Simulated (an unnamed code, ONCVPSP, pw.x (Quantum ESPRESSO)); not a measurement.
From atom to crystal: ONCV potential for caesium

```
Element                 : caesium (Cs)
Generator               : ONCVPSP 4.0.1
Type                    : optimised norm-conserving Vanderbilt (ONCV)
Functional              : PBE
Relativity              : scalar-relativistic
Frozen core             : [Xe]
Valence charge          : 1
Reference configuration : 6s1
Partial waves           : 6s: rc 4.00 bohr, ncon 4, nbas 8, qcut 1.3 1/bohr, 2 projectors, debl 1 Ha; p scattering state at 0.11 Ha: rc 4.20 bohr, ncon 4, nbas 7, qcut 2.1 1/bohr, 2 projectors, debl 1.3 Ha; d scattering state at 0.39 Ha: rc 4.10 bohr, ncon 3, nbas 7, qcut 2.5 1/bohr, 2 projectors, debl 3.7 Ha
Local potential         : polynomial inside 2.65 bohr (lpopt 5, dvloc0 0 Ha)
Core correction         : Teter function, fcfact 2.75, rcfact 1.35
```

In the d channel the program set the typed energies aside and used 0.050, 3.750 Ha.

Atomic tests: cutoffs needed: 0.9 Ha and 3.0 Ha (the cutoffs (Ha) at which the residual kinetic energy of the hardest occupied pseudo-wave falls to 1 and 0.1 mHa per electron) The cutoffs count occupied waves only; projector 2 of the d channel, the hardest unoccupied one, needs 15 Ha at the loose tolerance.; ghost test: no bound ghost flagged; GHOST(+) flagged for s at 0.74 eV, p at 29.8 eV, d at 130.0 eV; configuration tests: 2 of 2 tests not solved or not reliable.

Crystal test: fcc Cs in pw.x 7.5, no spin, 8³ k-points, Fermi–Dirac smearing 0.01 Ry, cutoffs 50/200 Ry. The reference is all-electron LAPW (unnamed code) with the same functional, mesh and smearing; V0 and B0 come from Birch–Murnaghan fits to the pressures at five volumes. Errors are pseudo minus all-electron; Δ is the rms difference of the E(V) curves that follow from these fits, minima aligned, over ±6 % about the mean V0. Mesh and smearing are coarse, so the numbers serve the comparison and aren't converged zero-temperature values; the lattice is a test structure that the element need not adopt.

```tsv
V (Å³/atom)	P all-electron (GPa)	P pseudo (GPa)
111.667	0.11	0.28
114.605	0.05	0.21
117.544	-0.00	0.15
120.483	-0.04	0.09
123.421	-0.08	0.04
```

All-electron: a0 = 7.776 Å (V0 = 117.54 Å³/atom), B0 = 1.9 GPa.

Pseudopotential: mean pressure error (GPa): +0.15. The pressure does not cross zero within the volumes sampled, so no fit is given. This is a poor potential for the solid. The generator flags a localised state at positive energy (s at 1 eV, p at 30 eV). Atomic configuration tests: 2 of 2 tests not solved or not reliable.

**Question.** At the middle volume, how do free energy and pressure move when the wave cutoff is lowered (ecutrho kept at four times it)?

**Answer.**

| cutoff (Ry) | shift of F (meV/atom) | shift of P (GPa) |
| --- | --- | --- |
| 22 | +0.3 | -0.00 |
| 30 | +0.0 | +0.00 |
| 40 | +0.0 | +0.00 |

The run at the middle volume (29 k-points, 8 iterations) took about 12 s on one core of a shared host (Intel(R) Xeon(R) 6975P-C, 192 threads, 1512 GiB, load 81).
